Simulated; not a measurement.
Level of theory: DFT, PBE, scalar-relativistic, collinear spin; plane waves to 420 eV with PAW datasets, Γ-centred 8×8×6 mesh, 0.05 eV Gaussian smearing; PAW files: the program's generated set soft_2.

A crystal of composition XAs, relaxed at this level of theory, gives this pattern between 10° and 80°.

Cu Kα1 powder pattern (kinematic, no thermal factors).
| 2θ (°) | relative intensity |
| --- | --- |
| 19.89 | 100 |
| 24.91 | 36 |
| 29.98 | 49 |
| 34.80 | 99 |
| 36.23 | 44 |
| 40.41 | 16 |
| 43.28 | 9 |
| 46.58 | 87 |
| 50.25 | 6 |
| 51.12 | 16 |
| 54.37 | 14 |
| 56.69 | 8 |
| 62.29 | 6 |
| 62.40 | 18 |
| 62.58 | 3 |
| 63.33 | 17 |
| 66.09 | 8 |
| 70.76 | 25 |
| 73.38 | 22 |
| 73.47 | 11 |
| 73.64 | 4 |
| 76.91 | 5 |
| 77.01 | 5 |
| 78.97 | 3 |

Task: Which lattice and cell does the pattern come from?

Result: Hexagonal, space group P6_3/mmc (No. 194), a = 5.151 Å, b = 5.151 Å, c = 5.957 Å, α = 90.00°, β = 90.00°, γ = 120.00°. The line positions fix the lattice at most, not the space group, and lines under 1 % of the strongest aren't listed; this is the group of the computed cell.

A compound XAs has these computed properties.

```
Band gap                                              : zero (metallic)
Density of states at the Fermi level                  : about 2 states/(eV·atom)
Magnetic state                                        : ferromagnetic
Site spin moments                                     : X 6.47; As -0.18 μB
Spin moment of the cell                               : 12.64 μB
Bader charges                                         : X 1.44; As -1.44 e
f electrons (orthogonalised atomic orbitals)          : X 6.63
Formation energy from the elements (0 K, uncorrected) : -0.90 eV/atom
Bulk modulus (Birch–Murnaghan)                        : 37 GPa
Pressure derivative B0′                               : 4.5
```

Sites: X on 2c, As on 2d.

Task: Which element is X?
A. Sm
B. Tb
C. Gd
D. Eu

Result: D. X is Eu, so the compound is EuAs.

This is a trial structure; measured cells of the compound in the Crystallography Open Database are in space group P-62m.

Without a U the 4f levels of Eu lie too near the Fermi level, so their share of the states there, and what hangs on it, is overstated. For elements this heavy, spin–orbit coupling would shift levels and gaps; it isn't included here. The run wasn't fully tested for a lower electronic state. Site moments are of spin, integrated over atomic spheres. For an f⁶ shell, the formal count of Eu here, Hund's rules give L = S = 3 and J = 0, a non-magnetic ion. Spin-polarised DFT, with or without U, favours a large spin moment instead, a known failure, so moments and magnetic energies here aren't predictions. The moments were started parallel, and the real magnetic order may be another.

Cost: 8 of the runs behind this (inputs of 4 atoms) needed 57 to 80 s of wall time each (median 68 s), on 2 threads of Arm Neoverse V2. Launch command: `dft run input.yaml --threads 2 --pin off --max-ram 2662MiB --backend cpu --events-out ev --progress --plain --runs-dir out`. The hosts were shared, so the times are rough. The program was a development build.
